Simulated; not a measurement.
Start of a relaxation of CsI3:

```xyz
8
Lattice="9.8848 0.0000 0.0000 0.0000 9.8848 0.0000 0.0000 0.0000 6.9896" Properties=species:S:1:pos:R:3 pbc="T T T"
Cs    0.0000    0.0000    6.7720
Cs    4.9424    4.9424    6.7720
I     2.7507    2.1917    0.0000
I     2.1917    7.1341    0.0000
I     0.0000    0.0000    3.4948
I     7.1341    7.6931    0.0000
I     7.6931    2.7507    0.0000
I     4.9424    4.9424    3.4948
```

Level of theory: DFT PBE, scalar-relativistic, plane waves, PAW. Cutoff 420 eV, Gaussian smearing, Γ-centred meshes. Cell and atoms relax first on a coarse mesh and then on a finer one. In between, the cell is made exact in the group found at 0.06 Å. In metals the finer mesh still leaves noise of several meV/atom or more. The steps can't lower the symmetry of their start. No spin polarisation.

A guess keeps its type if space group and coordination stay and the shape of the cell changes little (axis ratios within about 15 %, angles within 6°); the volume may change.

Problem. Does this structure survive the relaxation?

Solution. It doesn't keep its type. The symmetry goes from P4bm (No. 100) to P4/mmm (No. 123), and the primitive cell from 8 to 4 atoms. The volume per atom shrinks by 10.0 %, from 85.4 to 76.8 Å³. The shortest distance goes from 3.28 Å (Cs–I) to 3.26 Å (I–I). Counting neighbours within 15 % of an atom's shortest distance, the start has Cs 6, I 2 and the end Cs 2, I 2/6. In detail, at the end around Cs lie 2 I at 3.62 Å; I on a site of symmetry mmm has 2 I at 3.26 Å; I on a site of symmetry 4/mmm has 4 I at 3.26 Å and 2 Cs at 3.62 Å.

```
CELL_PARAMETERS angstrom
6.51545 0.00000 0.00000
0.00000 6.51545 0.00000
0.00000 0.00000 7.23924
ATOMIC_POSITIONS crystal
Cs 0.00000 0.00000 0.00000
I 0.50000 0.00000 0.50000
I 0.00000 0.50000 0.50000
I 0.00000 0.00000 0.50000
```

Energies over the elements count from the elements' standard structures at the same level, with no fitted energy shifts.

Problem. At what energy does it end?

Solution. −0.59 eV/atom. A negative formation energy is needed for stability but isn't enough: competing phases decide.

The last run used an 8×8×6 mesh (in the run's order of axes) for its 4-atom cell and Gaussian smearing of 0.10 eV. The end has P4mm (No. 99) at a tolerance of 0.01 Å; the cell shown is made exact in the group found at 0.05 Å. These runs have no spin–orbit coupling, which can matter for I. The cell is a metal run without spin; a magnetic state may lie lower. The reference form of I is held partly by dispersion forces, which this level lacks. Symmetry constrained the relaxation, so the result can be a saddle point.

In counts of neighbours, a slash parts the counts of unlike sites.

Wall-clock times, where recorded: PBE single point (8 atoms), 16 s; PBE cell relaxation (2 runs, 4 to 8 atoms), 2.6 to 5.7 min each. They ran on one thread of Intel Xeon 6975P-C (Granite Rapids). Launch command: `dft run input.yaml --threads 1 --pin off --max-ram 2560MiB --backend cpu --events-out ev --progress --plain --runs-dir out`. Each time covers all that its run computed. The hosts were shared with other jobs. The program was a development build.
